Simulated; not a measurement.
Input

```yaml
crystal:
  lattice:
    - [5.6044881996, 0.0, 0.0]
    - [-2.8022440998, 4.8536291561, 0.0]
    - [0.0, 0.0, 18.3543304739]
  atoms:
    - { symbol: Cs, position: [1.0, 0.0, 0.0] }
    - { symbol: Cs, position: [0.0, 0.0, 0.5] }
    - { symbol: Cs, position: [0.3333333333, 0.6666666667, 0.25] }
    - { symbol: Cs, position: [0.6666666667, 0.3333333333, 0.75] }
hamiltonian:
  xc: blyp
  pseudopotentials:
    kind: paw
    paw:
      Cs: "pseudopotentials/Cs.paw"
basis:
  ecutwfc: 420
  fft_grid_basis: typed
kpoints:
  mp_grid: { grid: [9, 9, 3], shift: [0, 0, 0] }
magnetization:
  spin_polarized: false
scf:
  occupations: { method: fermi_dirac, width: 0.1 }
output:
  write_density: true
  write_potential: true
  elf: true
  volumetric_format: npy
```

and its output:

```
Engine: dft, aarch64-unknown-linux-gnu
Pseudopotentials: kind: paw
Pseudopotential: Cs, paw, valence charge 9, recommended cutoff 420 eV (normal) 
Functional definition: BLYP
  parameter beta = 0.0042
  parameter a = 0.04918
  parameter b = 0.132
  parameter c = 0.2533
  parameter d = 0.349
  exchange = b88_x(beta = beta)
  correlation = lyp_c(a = a, b = b, c = c, d = d)
Crystal: 4 atoms, lattice volume = 499.276 Å³
Basis set: ecut = 420 eV, 9817 PW (Γ), exchange–correlation on 80×80×250 points (8 copies of the dense FFT grid, shifted against one another)
Bands: 22, of which v1, the nominal top of the filled ones, is band 18 counted from 1 (17 counted from 0)
Symmetry: 24 space group operations
Space group: P63/mmc (ITA 194), of the structure as read, at distance tolerance 7.9e-5 Å
k-points: 24 of 243
Non-local potential: Cs, projectors of the file, l = 0: 3, l = 1: 2, l = 2: 2, l = 3: 2
PAW form: soft (Blöchl's): semilocal exchange-correlation on the pseudo side does not see the compensation charge
PAW frozen core: Cs, regenerated for the run's functional, and the local potential with it (the file was generated under x = pbe(κ = 0.804, μ = 0.2195149727645171), c = pbe(β = 0.06672455060314922))
PAW one-centre angular grid: Cs, 194 points (default); XC on 64 Gauss nodes
Initial density: superposition of atomic densities (neutral atoms: chi_scale 0, normalization atom), corrected by the library's trained network
Initial wavefunctions: pseudopotential atomic-orbital guess
Functional: x = b88, c = lyp
SCF iter   1: F=—  HF=-22757.656652 eV  |F-HF|=—  |Δ(HF+E_count)|=         —  Δρ=1.12e-3  dr2=5.22e-3  ethr=1.77e-3  ⟨swp⟩=7.0  Hψ=2622  notcnv=0
SCF iter   2: F=—  HF=-22757.662853 eV  |F-HF|=—  |Δ(HF+E_count)|=   6.20e-3  Δρ=7.24e-4  dr2=2.73e-3  ethr=1.45e-5  ⟨swp⟩=2.5  Hψ=1210  notcnv=0
SCF iter   3: F=—  HF=-22757.670643 eV  |F-HF|=—  |Δ(HF+E_count)|=   7.79e-3  Δρ=1.68e-4  dr2=3.73e-4  ethr=7.59e-6  ⟨swp⟩=3.3  Hψ=1067  notcnv=0
SCF iter   4: F=—  HF=-22757.671772 eV  |F-HF|=—  |Δ(HF+E_count)|=   1.13e-3  Δρ=7.72e-5  dr2=1.23e-4  ethr=1.04e-6  ⟨swp⟩=3.5  Hψ=1156  notcnv=0
SCF iter   5: F=—  HF=-22757.672104 eV  |F-HF|=—  |Δ(HF+E_count)|=   3.32e-4  Δρ=4.13e-5  dr2=1.78e-5  ethr=3.43e-7  ⟨swp⟩=3.0  Hψ=1006  notcnv=0
SCF iter   6: F=—  HF=-22757.672165 eV  |F-HF|=—  |Δ(HF+E_count)|=   6.10e-5  Δρ=1.65e-5  dr2=4.05e-6  ethr=4.95e-8  ⟨swp⟩=3.2  Hψ=1062  notcnv=0
SCF iter   7: F=—  HF=-22757.672190 eV  |F-HF|=—  |Δ(HF+E_count)|=   2.51e-5  Δρ=8.00e-6  dr2=7.47e-7  ethr=1.12e-8  ⟨swp⟩=3.0  Hψ=1057  notcnv=0
SCF iter   8: F=-22757.672192 eV  HF=-22757.672191 eV  |F-HF|=5.45e-7  |Δ(HF+E_count)|=   1.43e-6  Δρ=2.86e-6  dr2=6.27e-8  ethr=2.78e-10  ⟨swp⟩=5.1  Hψ=2174  notcnv=0
SCF 1 converged in 8 iterations: F = -22757.672192 eV  dr2 = 6.27e-8
SCF converged after 8 iterations
Free energy (F): -22757.672192 eV
Harris-Foulkes:  -22757.672191 eV  (|F-HF|=5.45e-7)
Internal energy: -22757.509303 eV  (E = F + TS)
E sigma→0 (E₀):  -22757.590747 eV
Entropy (-TS):   -0.162889 eV (-40.722 meV/atom)
Fermi energy:    2.311940 eV
--- Per-component energies (eV) ---
  E_band       = -371.499581
  E_kinetic    = 561.201877
  E_local      = -1636.809250  (includes V_loc(G=0)·N_el)
  E_nonlocal   = 122.912348
  E_hartree    = 576.104349
  E_xc         = -681.302112
  E_vxc        = -484.916409  (∫ρ·V_xc dr)
  E_paw        = -20351.809583  (= ΣΔE_a)
  E_vpaw       = -86.093211  (= ΣTr[D̂ρ^β])
  E_aug_tail   = -0.000006  (compensation charges beyond the density's cutoff)
  E_ewald      = -1348.147134
  E_core_change = 0.340209  (= ΣΔE_core)
  E_smearing   = -0.162889  (= −TS)
  E_closure    = -0.000000  (closes the sum)
  Σ components = -22757.672192   (vs F -22757.672192, Δ=0.00e0)
--- Band table (eV; the first three rows and the last of 24) ---
  k-point 0: bands = ["-21.7563", "-21.7547", "-21.7539", "-21.7523", "-8.5832", "-8.5340", "-8.5327", "-8.4956", "-8.4956", "-8.4887", "-8.4887", "-8.4883", "-8.4883", "-8.4820", "-8.4814", "-8.4814", "0.7284", "1.2975", "1.2984", "2.2357", "3.1588", "3.8537"]
  k-point 1: bands = ["-21.7560", "-21.7553", "-21.7532", "-21.7525", "-8.5766", "-8.5585", "-8.5078", "-8.4946", "-8.4946", "-8.4921", "-8.4921", "-8.4890", "-8.4850", "-8.4850", "-8.4824", "-8.4824", "0.7960", "0.9923", "1.6749", "2.0476", "3.2967", "3.5632"]
  k-point 2: bands = ["-21.7559", "-21.7544", "-21.7536", "-21.7521", "-8.5793", "-8.5352", "-8.5340", "-8.5046", "-8.4985", "-8.4957", "-8.4952", "-8.4910", "-8.4907", "-8.4905", "-8.4835", "-8.4830", "0.8354", "1.3974", "1.3982", "2.3541", "3.1488", "3.8215"]
  k-point 23: bands = ["-21.7516", "-21.7516", "-21.7509", "-21.7509", "-8.5595", "-8.5595", "-8.5595", "-8.5507", "-8.5463", "-8.5463", "-8.5368", "-8.5368", "-8.5136", "-8.5088", "-8.5088", "-8.5046", "2.9019", "2.9462", "2.9462", "3.0000", "3.1225", "3.1225"]
```

Timing: the run behind this (4 atoms in its input) took 12 s of wall time on 2 threads (processor not recorded). The program was a development build.
